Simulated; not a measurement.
A single-point calculation of a 15-atom cell of Y₂Sc₄O₉ built on the B-type structure (relaxed group C2/m) with a plane-wave code, at the level r2SCAN. Cell and atoms come from a relaxation with r2SCAN.

```yaml
crystal:
  lattice:
    - [6.8327836194, -1.6391227178, -0.0658594443]
    - [6.8327836194, 1.6391227178, -0.0658594443]
    - [-1.5682254237, 0.0, 8.0237691477]
  atoms:
    - { symbol: "Y", position: [0.6341412345, 0.6341412345, 0.4835123817] }
    - { symbol: "Y", position: [0.3658587655, 0.3658587655, 0.5164876183] }
    - { symbol: Sc, position: [0.029984416, 0.029984416, 0.8236475216] }
    - { symbol: Sc, position: [0.6921768577, 0.6921768577, 0.1308435151] }
    - { symbol: Sc, position: [0.3078231423, 0.3078231423, 0.8691564849] }
    - { symbol: Sc, position: [0.970015584, 0.970015584, 0.1763524784] }
    - { symbol: O, position: [0.1228733031, 0.1228733031, 0.2686354494] }
    - { symbol: O, position: [0.8258449981, 0.8258449981, 0.0336941519] }
    - { symbol: O, position: [0.7843596575, 0.7843596575, 0.3674742255] }
    - { symbol: O, position: [0.4674342983, 0.4674342983, 0.3299217269] }
    - { symbol: O, position: [0.5325657017, 0.5325657017, 0.6700782731] }
    - { symbol: O, position: [0.5, 0.5, 0.0] }
    - { symbol: O, position: [0.1741550019, 0.1741550019, 0.9663058481] }
    - { symbol: O, position: [0.2156403425, 0.2156403425, 0.6325257745] }
    - { symbol: O, position: [0.8771266969, 0.8771266969, 0.7313645506] }
kpoints:
  mp_grid: { grid: [8, 8, 4] }
  band_path:
    path:
      - [0.0, 0.0, 0.0]
      - [-0.264992925, 0.264992925, 0.0]
      - [-0.735007075, -0.264992925, 0.0]
      - [-0.5, -0.5, 0.0]
      - [-0.5, -0.5, 0.5]
      - [-0.740051262, -0.259948738, 0.5]
      - [-0.259948738, 0.259948738, 0.5]
      - [0.0, 0.0, 0.5]
      - [-0.5, 0.0, 0.5]
    npoints: 1
hamiltonian:
  xc: r2scan
scf:
  occupations: { method: fixed }
  n_extra_bands: 7
output:
  forces: true
  stress: true
  eigenvalues: true
```

Some lines of the output have been replaced by numbered gaps.
```
Functional definition: r2SCAN
Crystal: 15 atoms, lattice volume = 179.390 Å³
Basis set: ecut = 500 eV, 4525 PW (Γ), FFT grids on a1−a2, a2, a3
Bands: 67, of which v1, the nominal top of the filled ones, is band 60 counted from 1 (59 counted from 0)
Symmetry: 4 space group operations
Space group: C2/m (ITA 12)
k-points: 78 of 256
SCF 1 converged in 8 iterations: F = -21432.901836 eV  dr2 = 6.19e-8
SCF converged after 8 iterations
Free energy (F): -21432.901836 eV
[1]
--- Per-component energies (eV) ---
  E_band       = -755.153794
  E_kinetic    = 3265.074325
  E_local      = -6696.083635
  E_nonlocal   = 833.059175
  E_hartree    = 2308.799951
  E_xc         = -1417.888466
  E_vxc        = -1990.654973
  E_paw        = -10973.581360
  E_vpaw       = -908.065835
  E_vtau       = 123.905018
  E_ewald      = -8750.741805
  E_core_change = -1.549343
--- Forces (eV/Å), atoms counted from 1 ---
  atom   1  Y     -0.00067      0.00000      0.00044
  atom   2  Y       0.00067      0.00000    -0.00044
  atom   3  Sc      0.00128      0.00000      0.00123
  atom   4  Sc    -0.00155      0.00000      0.00162
  atom   5  Sc      0.00155      0.00000    -0.00162
  atom   6  Sc    -0.00128      0.00000    -0.00123
  atom   7  O       0.00157      0.00000    -0.00183
  atom   8  O       0.00024      0.00000      0.00112
  atom   9  O       0.00381      0.00000    -0.00013
  atom  10  O       0.00213      0.00000    -0.00061
  atom  11  O     -0.00213      0.00000      0.00061
  atom  12  O       0.00000      0.00000      0.00000
  atom  13  O     -0.00024      0.00000    -0.00112
  atom  14  O     -0.00381      0.00000      0.00013
  atom  15  O     -0.00157      0.00000      0.00183
--- Stress (GPa, compression-positive) ---
[2]
--- Band table (eV; the first three rows and the last of 78) ---
[3]
```

The rows of the band table are 0: (0, 0, 0) = Γ, 1: (0, 0, 1/4), 2: (0, 0, -1/2) = A, 77: (-1/2, -1/2, -1/2) = M₂.

Q: Give the withheld lines. They hold the Fermi energy and the band table, the stress.

A:
```
[1]
Fermi energy:    9.185398 eV
[2]
        0.007709       0.000000      -0.002705
        0.000000       0.004478       0.000000
       -0.002705       0.000000       0.009504
  P = ⅓ Tr σ = 0.0072 GPa (0.072 kbar)
[3]
  k-point 0: bands = […, 8.4456, 8.6724, 8.6931, 8.7633, 9.0441, 9.1854, 13.3896, 13.8580, 14.0061, 14.5306, …]
  k-point 1: bands = […, 8.4189, 8.5102, 8.6474, 8.8295, 8.8667, 9.1400, 13.4572, 13.8250, 14.0384, 14.5016, …]
  k-point 2: bands = […, 8.3401, 8.3926, 8.5676, 8.5795, 8.9702, 9.0556, 13.5481, 13.8213, 13.9960, 14.4652, …]
  k-point 77: bands = […, 8.1948, 8.3139, 8.6509, 8.7231, 8.7918, 9.0309, 13.4518, 13.6236, 14.1147, 14.7600, …]
```
Only the leading digits can be foreseen; the rest is this run's record.

Wall time 6.5 s on 1 × NVIDIA H100 80GB HBM3 with 2 threads of AMD EPYC 7R13 Processor (Zen 3), with other jobs on the host, load about 2.0 per core; peak host memory 1.5 GiB.

These are computed values for a spin-unpolarised cell that may be hypothetical; none is a measurement.
